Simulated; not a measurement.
Method: DFT PBE, scalar-relativistic, plane waves, PAW. All cells share a 420 eV cutoff and Γ-centred k meshes spaced about 0.3 Å⁻¹ or finer (0.25 for metals, 2π included). No spin polarisation.

Temperature and zero-point effects are left out.

Compare these two cells of SiO, each relaxed at this level.

A.

```xyz
8
Lattice="8.3123 0.0000 0.0000 0.0000 2.5960 0.0000 0.0000 0.0000 4.5634" Properties=species:S:1:pos:R:3 pbc="T T T"
Si    5.2006    0.6490    2.5331
Si    7.2678    1.9470    0.2514
Si    1.0445    0.6490    4.3120
Si    3.1116    1.9470    2.0303
O     6.3994    0.6490    3.9334
O     6.0690    1.9470    1.6517
O     2.2433    0.6490    2.9117
O     1.9128    1.9470    0.6300
```

B.

```xyz
8
Lattice="4.3520 0.0000 0.0000 0.0000 4.3520 0.0000 0.0000 0.0000 6.7482" Properties=species:S:1:pos:R:3 pbc="T T T"
Si    0.0000    0.0000    0.0000
Si    0.0000    2.1760    4.6489
Si    2.1760    0.0000    2.0993
Si    2.1760    2.1760    3.3741
O     3.2713    3.7040    1.0267
O     0.6480    3.2713    5.7215
O     3.7040    1.0807    5.7215
O     1.0807    0.6480    1.0267
```

**Question.** Which is lower in energy, and by how much?

**Answer.** B is lower, by 0.36 eV/atom. A has space group Pnma (No. 62), 12.3 Å³/atom and no gap over mesh and band path; B has space group P-4 (No. 81), 16.0 Å³/atom and a gap of 1.75 eV. Counting O atoms around Si (those within 1.25 times the shortest such distance or 1.15 times the sum of covalent radii; the shortest distance is added where it exceeds 1.18 times the sum of covalent radii; a slash parts the counts of unlike sites), A has Si 3 and B has Si 2/4/4 from 3.0 Å. A holds Si–Si chains (shortest 2.51 Å); B holds Si–Si nets (shortest 2.52 Å). The lower one is the more open, so pressure narrows the difference. In A, around Si lie 3 O at 1.79–1.84 Å and 4 Si at 2.51–2.60 Å; O is surrounded by 3 Si at 1.79–1.84 Å. In B, Si on a site of symmetry -4 is surrounded by 4 O at 1.63 Å; around Si on a site of symmetry 2 lie 2 O at 1.66 Å and 2 Si at 2.52 Å; O has 2 Si at 1.63–1.66 Å, 2 O at 2.52–2.55 Å, 2 O at 2.72 Å and 1 Si at 3.01 Å; 1 more site not described. Both come from trial cells of a structure search, whose lowest cell (Imma, 17.3 Å³/atom) lies 74 meV/atom below the lower of the two.

Kohn–Sham gaps at this level usually fall short of measured ones. With atoms moved at random, B came back. A had no clear such test and can be a saddle point. Bands overlap only slightly here, and a semilocal functional can close a small real gap. Some candidate types were left out of the draw beforehand, so a known form may be missing.

The preference for B reflects how silicon accommodates an average oxidation state of two. The coordinates of B show local disproportionation: one Si is bonded only to oxygen, one only to silicon, and the rest to two of each. Every Si thus has four bonding partners and every O bridges two Si, so the valence electrons fill bonding and oxygen lone-pair states, consistent with the gap of 1.75 eV. The Si–Si bonds are nevertheless longer than in elemental silicon, which suggests that the net is strained.

In A all Si atoms are equivalent and formally divalent. Three-coordinate oxygen goes with longer, weaker Si–O bonds, and the stretched Si–Si contacts probably let states derived from the Si lone pairs broaden into bands. Giving up strong Si–O–Si bridges is the likely main cost.

The order fits the known tendency of SiO to disproportionate, but neither cell is compared with separate silicon and silica, so stability against that decomposition remains open.

Time and hardware: 3 of the runs behind this (PBE cell relaxation; inputs of 4 to 8 atoms) needed 76 s to 7.4 min of wall time each, on one thread of Arm Neoverse V2. Launch command: `dft run input.yaml --threads 1 --pin off --max-ram 2560MiB --backend cpu --events-out ev --progress --plain --runs-dir out`. The hosts were shared, so the times are rough. The program was a development build.
